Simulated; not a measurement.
Method: DFT PBE, scalar-relativistic, plane waves, PAW. All cells share a 420 eV cutoff and Γ-centred k meshes spaced at most about 0.3 Å⁻¹ (about 0.25 or finer for metals, 2π included). No spin polarisation.

Temperature and zero-point effects are left out.

Compare these two cells of TaAl3N4, each relaxed at this level.

A.

```
Ta Al N
1.0
     5.75391    0.00000    0.00000
    -2.87695    4.98303    0.00000
     0.00000    0.00000    2.69621
Ta Al N
1 3 4
Direct
  0.66667 0.33333 0.50000
  0.16003 0.32007 0.50000
  0.16003 0.83997 0.50000
  0.67993 0.83997 0.50000
  0.00000 0.00000 0.00000
  0.00657 0.50329 0.00000
  0.49671 0.99343 0.00000
  0.49671 0.50329 0.00000
```

B.

```
Ta Al N
1.0
     2.87986    0.00000    0.00000
    -1.43993    2.49403    0.00000
     0.00000    0.00000   10.65849
Ta Al N
1 3 4
Direct
  0.00000 0.00000 0.00000
  0.00000 0.00000 0.25738
  0.00000 0.00000 0.50000
  0.00000 0.00000 0.74262
  0.66667 0.33333 0.86321
  0.66667 0.33333 0.13679
  0.66667 0.33333 0.37819
  0.66667 0.33333 0.62181
```

Question: Which arrangement of the elements on these sites is preferred, and by what margin?

Answer: B is lower, by 111 meV/atom. The two share one framework of sites and differ in which element sits where. A has Ta and Al ordered on tungsten carbide sites, space group P-6m2 (No. 187), 9.7 Å³/atom and no gap on its mesh; B has Ta and Al ordered on tungsten carbide sites, space group P-6m2 (No. 187), 9.6 Å³/atom and a gap of 0.04 eV. Counting N atoms around Al and Ta (those within 1.25 times the shortest such distance or 1.15 times the sum of covalent radii), A and B both have Ta 6, Al 6. In A, around Ta lie 6 N at 2.16 Å, 2 Ta at 2.70 Å and 6 Al at 2.88 Å; around Al lie 6 N at 2.09–2.15 Å, 4 Al at 2.70–2.76 Å and 2 Ta at 2.88 Å; N on a site of symmetry -6m2 is surrounded by 6 Al at 2.09 Å; 1 more site not described. In B, Ta is surrounded by 6 N at 2.21 Å, 2 Al at 2.74 Å and 6 Ta at 2.88 Å; Al on a site of symmetry 3m has 6 N at 2.10 Å, 1 Al at 2.59 Å and 1 Ta at 2.74 Å; around N on its first site lie 3 Al at 2.10 Å and 3 Ta at 2.21 Å; 2 more sites not described. Both come from invented guesses. The lowest form computed isn't among them: it has space group P-3m1 (No. 164), 9.2 Å³/atom and lies 277 meV/atom below the best shown.

These runs have no spin–orbit coupling, which can matter for Ta.
